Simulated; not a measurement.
System: FeNi, 2 atoms in the cell.

Method: development build, PBE with spin–orbit coupling, all-electron LAPW, point nucleus.

k-mesh 8×8×6 Γ-centred; Fermi–Dirac smearing of 0.1 eV; starting moments Fe1 3, Ni2 1 μB along [0, 0, 1].

```
CELL_PARAMETERS angstrom
2.53000 0.00000 0.00000
0.00000 2.53000 0.00000
0.00000 0.00000 3.58000
ATOMIC_POSITIONS crystal
Fe 0.00000 0.00000 0.00000
Ni 0.50000 0.50000 0.50000
```

(1) What pressure does the calculation give?

Results:

(1) The pressure is -1.83 GPa, so at these settings the cell is stretched and would shrink.

The k-mesh is modest, so these values aren't fully converged in k. One magnetic order was tried; another may lie lower.
